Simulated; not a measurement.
# PaSb (antiNiAs): equation of state

An exercise on one series of results from a longer session: the logs are not shown, and one member is left open.

Method: DFT PBEsol, scalar-relativistic, plane waves, PAW.

## The structure to begin with

Symmetry: P6_3/mmc, No. 194, hexagonal system. The conventional cell has a = 4.031 Å, b = 4.031 Å, c = 7.874 Å, α = 90.00°, β = 90.00°, γ = 120.00°. Around Pa (site symmetry -6m2) lie 6 Sb at 3.05 Å. Sb (site symmetry -3m) is surrounded by 6 Pa at 3.05 Å.

Coordinates:

```
Pa Sb
1.0
     4.03069    0.00000    0.00000
    -2.01534    3.49068    0.00000
     0.00000    0.00000    7.87414
Pa Sb
2 2
Direct
  0.33333 0.66667 0.25000
  0.66667 0.33333 0.75000
  0.00000 0.00000 0.00000
  0.00000 0.00000 0.50000
```

An earlier run at PBEsol left this cell at 27.697 Å³/atom and 0.00 GPa (10×10×4 mesh).

Volume factors to run: 0.980, 1.020, 0.960, 1.040.

The first run:

input.yaml reads:

```yaml
crystal:
  lattice:
    - [4.0036354585, 0.0, 0.0]
    - [-2.0018177292, 3.4672500146, 0.0]
    - [0.0, 0.0, 7.8212941515]
  atoms:
    - { symbol: Pa, position: [0.3333333333, 0.6666666667, 0.25], spin: 0.05 }
    - { symbol: Pa, position: [0.6666666667, 0.3333333333, 0.75], spin: 0.05 }
    - { symbol: Sb, position: [0.0, 0.0, 0.0] }
    - { symbol: Sb, position: [0.0, 0.0, 0.5] }
basis:
  ecutwfc: 420
  ecutrho_ratio: 4
kpoints:
  mp_grid: { grid: [10, 10, 4] }
hamiltonian:
  xc: pbesol
scf:
  occupations: { method: gaussian, width: 0.05 }
output:
  forces: true
  stress: true
  eigenvalues: true
  populations: true
magnetization:
  spin_polarized: true
relax:
  f_tol: 0.01
  max_steps: 40
  cell: { stress_tol: 0.1, fix: [volume] }
```

Launch:

```sh
$ dft run input.yaml --threads 4 --pin off --max-ram 4096MiB --backend cpu --events-out ev --progress --plain --runs-dir out
```

Among the steps run: Scaling the volume by 0.980; Volume × 1.020; At 0.960 of the relaxed volume; Scaling the volume by 1.040.

One of the session's tables, all rows but one given; the rest of the session is left out.

It belongs to the step «The fit». 

```
volume (Å³/atom)  energy (meV/atom)  pressure (GPa)
          26.589              12.48            3.82
          27.143                  ?               ?
          27.697               0.00            0.00
          28.251               3.15           -1.76
          28.805              11.56           -3.15
```

Q: Estimate the row for volume (Å³/atom) = 27.143 from the others.

Worked estimate for «energy (meV/atom)». A straight line through the neighbours (26.589, 12.48) and (27.697, 0.00) gives 12.48 + (0.00 − 12.48) × (27.143 − 26.589) / (27.697 − 26.589) = 6.24; a parabola fitted to 3 rows on both sides gives 3.11.

**Answer.** energy (meV/atom): 2.90; pressure (GPa): 1.83. In «energy (meV/atom)» the line misses by +3.34 and the parabola by +0.21.

To keep in mind: Warnings in the runs' records: seeded moment not kept, given moment on shells, stability check not made.

Cost: of two of the runs behind this (inputs of 4 atoms), the shorter took 26 s of wall time and the longer 34 s, on 4 threads of Arm Neoverse V1. For example: PBEsol fixed-volume relaxation, 26 s. The hosts were shared, so the times are rough. The program was a development build.
